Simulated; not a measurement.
**Relaxing TiAs3**

Computed with DFT PBE, scalar-relativistic, plane waves, PAW. Cutoff 420 eV, Γ-centred k mesh, Gaussian smearing, no spin polarisation in the final step.

TiAs3 was placed on the A15 structure type (Pm-3n, No. 223), with Ti in place of Si, As in place of Cr, at a guessed volume.

```
Ti As
1.0
     5.42266    0.00000    0.00000
     0.00000    5.42266    0.00000
     0.00000    0.00000    5.42266
Ti As
2 6
Direct
  0.00000 0.00000 0.00000
  0.50000 0.50000 0.50000
  0.00000 0.50000 0.25000
  0.00000 0.50000 0.75000
  0.25000 0.00000 0.50000
  0.75000 0.00000 0.50000
  0.50000 0.75000 0.00000
  0.50000 0.25000 0.00000
```

Cell and atoms relax at zero pressure; the relaxation can't lower the symmetry of the start. After a coarse first stage the cell is made exact in the group found at 0.06 Å.

Formation energies are uncorrected and refer to the elements' standard structures at the same level.

Question: What does it relax into?

Answer: It keeps Pm-3n (No. 223). The result has the A15 structure. Conventional cell: a = 5.201 Å. Around Ti lie 12 As at 2.91 Å; As is coordinated by 2 As at 2.60 Å, 4 Ti at 2.91 Å and 8 As at 3.18 Å.

```xyz
8
Lattice="5.2009 0.0000 0.0000 0.0000 5.2009 0.0000 0.0000 0.0000 5.2009" Properties=species:S:1:pos:R:3 pbc="T T T"
Ti    0.0000    0.0000    0.0000
Ti    2.6004    2.6004    2.6004
As    0.0000    2.6004    1.3002
As    0.0000    2.6004    3.9007
As    1.3002    0.0000    2.6004
As    3.9007    0.0000    2.6004
As    2.6004    3.9007    0.0000
As    2.6004    1.3002    0.0000
```

Question: What are its volume, energy, density and gap?

Answer: The volume per atom is 17.58 Å³, the density is 6.44 g/cm³ and the energy over the elements is -0.10 eV/atom. The gap on the 8×8×8 mesh is 0 eV (a metal).

The final run used a 8×8×8 mesh on its 8-atom cell and 0.10 eV smearing. For metals, differences of a few meV/atom aren't resolved. A structure relaxed within its symmetry needn't be a true minimum.

Cost: 3 runs of about 0.59 core-minutes in all, on AMD EPYC 9B45 (Zen 5) (shared hosts).